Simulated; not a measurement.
Ionic part of the dielectric constant of Zr$_{3}$SiO$_{8}$, mode by mode

The calculation used DFT PBE, scalar-relativistic, plane waves, PAW. Cutoff 420 eV, 6×6×4 k-points (Γ-centred), fixed occupations. No spin polarisation. Phonons by linear response, acoustic sum rule imposed.

Space group P3 (No. 143), trigonal, a = 5.947 Å, c = 10.142 Å. Around Zr on its first site lie 4 O at 1.95–1.97 Å; Zr on its second site has 4 O at 1.96–1.98 Å; Zr on its third site is surrounded by 4 O at 1.96–1.97 Å; around Si lie 4 O at 1.64 Å; O on a site of symmetry 1 has 1 Si at 1.64 Å and 1 Zr at 1.97 Å; O on a second site of symmetry 1 has 2 Zr at 1.96 Å; 2 more sites not described.

It was reached by relaxing an invented guess, and it needn't be the stable form of this composition. Modes under 40 cm⁻¹ are poorly fixed.

The primitive cell has V = 310.68 Å³ and ε∞,zz = 2.515. Each polar mode adds Δε = (4.92064×10⁷/V)·S/ν² along z, with S its oscillator strength in e²/amu, ν in cm⁻¹ and V in Å³.

Q: From these modes, find each Δε and ε0,zz.
```
ν (cm⁻¹)  S_zz (e²/amu)
  158.70        0.00183
  213.59        0.00708
  285.21         0.2227
  312.70          0.121
  364.29        0.05037
  550.53        0.03482
  723.40          4.423
  905.83        0.00661
 1001.11         0.1161
 1013.16         0.5485
```

A:
```tsv
ν (cm⁻¹)	Δε
158.70	0.01
213.59	0.02
285.21	0.43
312.70	0.20
364.29	0.06
550.53	0.02
723.40	1.34
905.83	0.00
1001.11	0.02
1013.16	0.08
```

The sum is 2.18, so ε0,zz = 4.70; the run's tensor has 4.70.

Q: Where do the longitudinal modes lie for a wave vector along z?

A: At 158.88, 214.06, 295.03, 322.64, 367.61, 551.43, 877.15, 906.79, 1002.88, 1052.49 cm⁻¹. The Lyddane–Sachs–Teller product Π(ν_LO/ν_TO)² = 1.87 agrees with ε0/ε∞ = 1.87.

Time and hardware: the PBE phonon run behind this needed 22 min of wall time on 4 threads of Intel Xeon at 2.7 GHz, with a peak memory of 5.2 GiB. The command was `dft run input.yaml --threads 4 --pin off --max-ram 8192MiB --backend cpu --events-out ev --progress --plain --runs-dir out`. The host was shared with other jobs. The program was a development build.
